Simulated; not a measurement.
# A decomposition energy, worked out: MgCd5O6

Method: DFT PBE, scalar-relativistic, plane waves, PAW. All cells share a 420 eV cutoff and Γ-centred k meshes spaced at most about 0.3 Å⁻¹ (about 0.25 or finer for metals, 2π included). No spin polarisation.

Formation energies are uncorrected and refer to the elements' standard structures at the same level (O₂ as a molecule).

These are static total energies at zero pressure.

A trial structure of MgCd5O6 (reached from: Mg and Cd ordered on rock salt sites; relaxed: space group P4/mmm (No. 123), a = 3.329 Å, c = 14.107 Å) has a formation energy of -1.243 eV/atom. At its composition the lowest mixture among the elements and 14 reference phases computed alike (others may be missing) consists of these:

```json
{"phase": "CdO (Fm-3m)", "source": "textbook type", "ΔE_f (eV/atom)": "-1.010"}
{"phase": "MgO (Fm-3m)", "source": "Materials Project", "ΔE_f (eV/atom)": "-2.685"}
```

Problem. Write the balanced decomposition and find its energy per atom, per formula unit and per mole of formula units.

Solution. Balancing Mg, Cd and O gives MgCd5O6 → 5 CdO + MgO. The left side holds 12 atoms, and the products take 10/12 (CdO) and 2/12 (MgO) of them. The mixture therefore lies at 10/12 × (-1.010) + 2/12 × (-2.685) = -1.289 eV/atom. The reaction energy is -1.289 − (-1.243) = -0.046 eV/atom. Times 12 atoms that is -0.552 eV per MgCd5O6, and times 96.485 it is -53 kJ per mole of MgCd5O6. Decomposition is downhill, so the trial structure is unstable against this mixture.
